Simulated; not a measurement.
# ScB (P1): convergence with wavefunction cutoff

Aim: find how far wavefunction cutoff must go before the results for ScB settle, at PBE. This setting moves, with any that are tied to it; all else stays.

Everything below comes from runs of the program. Logs are shortened: lines on timing, memory, paths and dates and some standing lists are left out, and cuts for length are marked.

### Step 1. The cell of the first run

The typed cell holds 2 atoms: a = 2.706 Å, b = 2.706 Å, c = 3.539 Å, α = 90.00°, β = 90.00°, γ = 90.00°.

The cell was built by a generator and needn't be a form met in nature.

The cell isn't the ideal one: atoms moved at random, drawn with an rms of 0.05 Å.

### Step 2. With wavefunction cutoff 200 eV

Input file input.yaml:

```yaml
crystal:
  lattice:
    - [2.70629747, 0.0, 0.0]
    - [0.0, 2.70629747, 0.0]
    - [0.0, 0.0, 3.53915578]
  atoms:
    - { symbol: Sc, position: [0.504028, 0.506742, 0.50774] }
    - { symbol: B, position: [-0.01432, -0.008319, -0.01257] }
hamiltonian:
  xc: pbe
  pseudopotentials: { kind: paw }
kpoints:
  mp_grid: { grid: [7, 7, 6] }
scf:
  occupations: { method: fermi_dirac, width: 0.05 }
output:
  forces: true
  stress: true
  eigenvalues: true
basis:
  ecutwfc: "200 eV"
```

Potentials or basis: built-in PAW.

On the command line:

```bash
$ dft run input.yaml --threads 2 --pin off --max-ram 5632MiB --backend cpu --events-out ev --progress --plain --runs-dir out
```

It took 1 s on 2 threads of Arm Neoverse V2, shared host; peak memory 0.28 GiB.

What came out:

* Free energy: -2288.5678 eV
* Pressure: 5.9 GPa
* Largest force: 0.322 eV/Å
* Band gap on the k mesh: none (metal or under the smearing width)

### Step 3. With wavefunction cutoff 250 eV

Changes to input.yaml since step 2:

```diff
@@ -20,2 +20,2 @@
 basis:
-  ecutwfc: "200 eV"
+  ecutwfc: "250 eV"
```

Potentials or basis: built-in PAW.

On the command line:

```bash
$ dft run input.yaml --threads 2 --pin off --max-ram 5632MiB --backend cpu --events-out ev --progress --plain --runs-dir out
```

Wall time 1 s (2 threads of Arm Neoverse V2, shared host); peak memory 0.29 GiB.

Results:

| Item | Value |
| --- | --- |
| Free energy | -2291.0365 eV |
| Pressure | -0.3 GPa |
| Largest force | 0.469 eV/Å |
| Band gap on the k mesh | none (metal or under the smearing width) |

### Step 4. With wavefunction cutoff 300 eV

Changes to input.yaml since step 3:

```diff
@@ -20,2 +20,2 @@
 basis:
-  ecutwfc: "250 eV"
+  ecutwfc: "300 eV"
```

On the command line:

```bash
$ dft run input.yaml --threads 2 --pin off --max-ram 5632MiB --backend cpu --events-out ev --progress --plain --runs-dir out
```

Run time: 1.1 s. Hardware: 2 threads of Arm Neoverse V2, shared host; peak memory 0.3 GiB.

What came out:

| Item | Value |
| --- | --- |
| Free energy | -2291.3963 eV |
| Pressure | -0.5 GPa |
| Largest force | 0.415 eV/Å |
| Band gap on the k mesh | none (metal or under the smearing width) |

### Step 5. With wavefunction cutoff 350 eV

Changes to input.yaml since step 4:

```diff
@@ -20,2 +20,2 @@
 basis:
-  ecutwfc: "300 eV"
+  ecutwfc: "350 eV"
```

On the command line:

```bash
$ dft run input.yaml --threads 2 --pin off --max-ram 5632MiB --backend cpu --events-out ev --progress --plain --runs-dir out
```

Wall time 1.4 s (2 threads of Arm Neoverse V2, shared host); peak memory 0.32 GiB.

Results:

```
Free energy            : -2291.4487 eV
Pressure               : -0.6 GPa
Largest force          : 0.412 eV/Å
Band gap on the k mesh : none (metal or under the smearing width)
```

### Step 6. With wavefunction cutoff 400 eV

Changes to input.yaml since step 5:

```diff
@@ -20,2 +20,2 @@
 basis:
-  ecutwfc: "350 eV"
+  ecutwfc: "400 eV"
```

Potentials or basis: built-in PAW.

On the command line:

```bash
$ dft run input.yaml --threads 2 --pin off --max-ram 5632MiB --backend cpu --events-out ev --progress --plain --runs-dir out
```

Wall time 1.5 s (2 threads of Arm Neoverse V2, shared host); peak memory 0.33 GiB.

It converged, with:

| Property | Result |
| --- | --- |
| Free energy | -2291.4573 eV |
| Pressure | -0.6 GPa |
| Largest force | 0.412 eV/Å |
| Band gap on the k mesh | none (metal or under the smearing width) |

### Step 7. With wavefunction cutoff 450 eV

Changes to input.yaml since step 6:

```diff
@@ -20,2 +20,2 @@
 basis:
-  ecutwfc: "400 eV"
+  ecutwfc: "450 eV"
```

On the command line:

```bash
$ dft run input.yaml --threads 2 --pin off --max-ram 5632MiB --backend cpu --events-out ev --progress --plain --runs-dir out
```

It took 1.8 s on 2 threads of Arm Neoverse V2, shared host; peak memory 0.34 GiB.

The run converged. Its results:

```
Free energy            : -2291.4602 eV
Pressure               : -0.6 GPa
Largest force          : 0.413 eV/Å
Band gap on the k mesh : none (metal or under the smearing width)
```

### Step 8. With wavefunction cutoff 500 eV

Changes to input.yaml since step 7:

```diff
@@ -20,2 +20,2 @@
 basis:
-  ecutwfc: "450 eV"
+  ecutwfc: "500 eV"
```

On the command line:

```bash
$ dft run input.yaml --threads 2 --pin off --max-ram 5632MiB --backend cpu --events-out ev --progress --plain --runs-dir out
```

It took 1.9 s on 2 threads of Arm Neoverse V2, shared host; peak memory 0.35 GiB.

Results (log left out):

```yaml
Free_energy: -2291.4609 eV
Pressure: -0.6 GPa
Largest_force: 0.413 eV/Å
Band_gap_on_the_k_mesh: none (metal or under the smearing width)
```

### Step 9. With wavefunction cutoff 600 eV

Changes to input.yaml since step 8:

```diff
@@ -20,2 +20,2 @@
 basis:
-  ecutwfc: "500 eV"
+  ecutwfc: "600 eV"
```

Potentials or basis: built-in PAW.

On the command line:

```bash
$ dft run input.yaml --threads 2 --pin off --max-ram 5632MiB --backend cpu --events-out ev --progress --plain --runs-dir out
```

Wall time 2.6 s (2 threads of Arm Neoverse V2, shared host); peak memory 0.37 GiB.

The run converged. Its results:

* Free energy: -2291.4611 eV
* Pressure: -0.6 GPa
* Largest force: 0.413 eV/Å
* Band gap on the k mesh: none (metal or under the smearing width)

### Step 10. With wavefunction cutoff 800 eV

Changes to input.yaml since step 9:

```diff
@@ -20,2 +20,2 @@
 basis:
-  ecutwfc: "600 eV"
+  ecutwfc: "800 eV"
```

Potentials or basis: built-in PAW.

On the command line:

```bash
$ dft run input.yaml --threads 2 --pin off --max-ram 5632MiB --backend cpu --events-out ev --progress --plain --runs-dir out
```

The log of the run:

```text
Warning: RAYON_NUM_THREADS=2 ignored (pool sized by the plan → 2); use --threads N
Engine: dft, aarch64-unknown-linux-gnu
Pseudopotentials: kind: paw
Pseudopotential: Sc, paw, valence charge 11, recommended cutoff 420 eV (normal), Sc.paw
Pseudopotential: B, paw, valence charge 3, recommended cutoff 420 eV (normal), B.paw
Functional definition: PBE
  parameter kappa = 0.804
  parameter beta = 0.06672455060314922
  exchange = pbe_x(kappa = kappa, mu = beta*pi^2/3)
  correlation = pbe_c(beta = beta)
Crystal: 2 atoms, lattice volume = 25.921 Å³
Basis set: ecut = 800 eV, 1321 PW (Γ), exchange–correlation on 50×50×72 points (8 copies of the dense FFT grid, shifted against one another)
Bands: 11, of which v1, the nominal top of the filled ones, is band 7 counted from 1 (6 counted from 0)
Symmetry: 1 space group operations
Space group: P1 (ITA 1), of the structure as read, at distance tolerance 3.0e-5 Å
k-points: 148 of 294 (time reversal used)
Non-local potential: Sc, projectors of the file, l = 0: 3, l = 1: 2, l = 2: 3, l = 3: 1
Non-local potential: B, projectors of the file, l = 0: 2, l = 1: 2, l = 2: 1
PAW form: soft (Blöchl's): semilocal exchange-correlation on the pseudo side does not see the compensation charge
PAW one-centre angular grid: Sc, 590 points (default); XC on 64 Gauss nodes
PAW one-centre angular grid: B, 110 points (default); XC on 64 Gauss nodes
Initial density: superposition of atomic densities (neutral atoms: chi_scale 0, normalization atom), corrected by the library's trained network
Initial wavefunctions: pseudopotential atomic-orbital guess
Functional: x = pbe(κ = 0.804, μ = 0.2195149727645171), c = pbe(β = 0.06672455060314922)
SCF iter   1: F=—  HF=-2291.462268 eV  |F-HF|=—  |Δ(HF+E_count)|=         —  Δρ=4.07e-3  dr2=4.29e-3  ethr=1.77e-3  ⟨swp⟩=4.1  Hψ=8331  notcnv=0
preconditioner: auto → none  [metal: Δε(μ)=0.013 eV  Ē_g=6.278 eV  σ=0.050 eV  W_gap=0.06  n_scr=6 (ndim 8)  ℏωp=17.9 eV  f_vac=0.000  D(μ)=1.32/eV (n_scr^D=14)  sad-step TF]
SCF iter   2: F=—  HF=-2291.461614 eV  |F-HF|=—  |Δ(HF+E_count)|=   6.54e-4  Δρ=2.35e-3  dr2=1.60e-3  ethr=3.06e-5  ⟨swp⟩=1.0  Hψ=2812  notcnv=0
SCF iter   3: F=—  HF=-2291.461368 eV  |F-HF|=—  |Δ(HF+E_count)|=   2.46e-4  Δρ=2.02e-4  dr2=8.08e-6  ethr=1.15e-5  ⟨swp⟩=2.1  Hψ=2023  notcnv=0
SCF iter   4: F=—  HF=-2291.461371 eV  |F-HF|=—  |Δ(HF+E_count)|=   3.33e-6  Δρ=7.55e-5  dr2=1.74e-6  ethr=5.77e-8  ⟨swp⟩=2.0  Hψ=2509  notcnv=0
iter 5 did not close the SCF: its close was put off for the readings that it lacked (scf_convergence_deferred on its scf_iter line)
SCF iter   5: F=-2291.461371 eV  HF=-2291.461371 eV  |F-HF|=4.65e-8  |Δ(HF+E_count)|=   3.96e-7  Δρ=2.03e-5  dr2=9.82e-8  ethr=1.25e-8  ⟨swp⟩=2.1  Hψ=2460  notcnv=0
SCF iter   6: F=-2291.461371 eV  HF=-2291.461371 eV  |F-HF|=1.36e-9  |Δ(HF+E_count)|=   8.26e-9  Δρ=4.72e-6  dr2=4.11e-9  ethr=7.02e-10  ⟨swp⟩=2.0  Hψ=5674  notcnv=0
SCF 1 converged in 6 iterations: F = -2291.461371 eV  dr2 = 4.11e-9
SCF converged after 6 iterations
Free energy (F): -2291.461371 eV
Harris-Foulkes:  -2291.461371 eV  (|F-HF|=1.36e-9)
Internal energy: -2291.451205 eV  (E = F + TS)
E sigma→0 (E₀):  -2291.456288 eV
Entropy (-TS):   -0.010166 eV (-5.083 meV/atom)
Fermi energy:    11.683626 eV
--- Per-component energies (eV) ---
  E_band       = -119.302680
  E_kinetic    = 307.869256
  E_local      = -782.969727  (includes V_loc(G=0)·N_el)
  E_nonlocal   = 95.193648
  E_hartree    = 273.676847
  E_xc         = -136.594358
  E_vxc        = -167.594421  (∫ρ·V_xc dr)
  E_paw        = -1034.287880  (= ΣΔE_a)
  E_vpaw       = -119.154990  (= ΣTr[D̂ρ^β])
  E_aug_tail   = -0.000000  (compensation charges beyond the density's cutoff)
  E_ewald      = -1014.338992
  E_smearing   = -0.010166  (= −TS)
  E_closure    = -0.000000  (closes the sum)
  Σ components = -2291.461371   (vs F -2291.461371, Δ=0.00e0)
--- Forces (eV/Å), atoms counted from 1 ---
  atom   1  Sc    -0.20125640    -0.16545608    -0.32050004
  atom   2  B      0.20125744     0.16545704     0.32052111
  max |Σ_I F_I| component: 2.11e-5 eV/Å
--- Stress (GPa, compression-positive) ---
        6.292630       0.097460       0.299290
        0.097460       6.283796       0.246957
        0.299290       0.246956     -14.320564
  P = ⅓ Tr σ = -0.5814 GPa (-5.814 kbar)
--- Band table (eV; the first three rows and the last of 148) ---
  k-point 0: bands = ["-37.2620", "-15.7840", "-15.3702", "-15.3701", "2.2472", "10.8033", "11.2981", "12.0319", "15.8563", "15.8590", "16.6972"]
  k-point 1: bands = ["-37.2597", "-15.8219", "-15.3681", "-15.3680", "2.5781", "9.5468", "11.3566", "12.9724", "14.9859", "14.9966", "16.9511"]
  k-point 2: bands = ["-37.2550", "-15.8969", "-15.3640", "-15.3639", "3.4345", "7.8149", "11.4784", "13.9839", "14.2085", "14.2192", "16.9712"]
  k-point 147: bands = ["-37.0656", "-16.4212", "-15.6391", "-15.4749", "5.7349", "8.4756", "10.2274", "12.8650", "13.7112", "15.2052", "17.2699"]
```

Wall time 4.2 s (2 threads of Arm Neoverse V2, shared host); peak memory 0.42 GiB.

What came out:

| Quantity | Value |
| --- | --- |
| Free energy | -2291.4614 eV |
| Pressure | -0.6 GPa |
| Largest force | 0.413 eV/Å |
| Band gap on the k mesh | none (metal or under the smearing width) |

### Step 11. The series at a glance

```csv
wavefunction cutoff,"energy less the tightest run, at zero smearing (meV/atom)",pressure (GPa),largest force (eV/Å),SCF cycles,CPU time (s),peak memory (GiB)
200 eV,1446.96,5.89,0.322,7,1.9,0.28
250 eV,212.51,-0.31,0.469,6,1.9,0.29
300 eV,32.57,-0.46,0.415,6,2.1,0.3
350 eV,6.36,-0.58,0.412,6,2.7,0.32
400 eV,2.04,-0.58,0.412,6,2.9,0.33
450 eV,0.58,-0.58,0.413,6,3.4,0.34
500 eV,0.23,-0.58,0.413,6,3.7,0.35
600 eV,0.14,-0.58,0.413,6,5,0.37
800 eV,0.00,-0.58,0.413,6,8.1,0.42
```

Against the tightest run, the energy stays within 1 meV/atom from 450 eV on; the pressure stays within 0.1 GPa from 350 eV on; the largest force stays within 0.005 eV/Å from 300 eV on. The tightest run that finished is the yardstick and may itself not be fully converged.
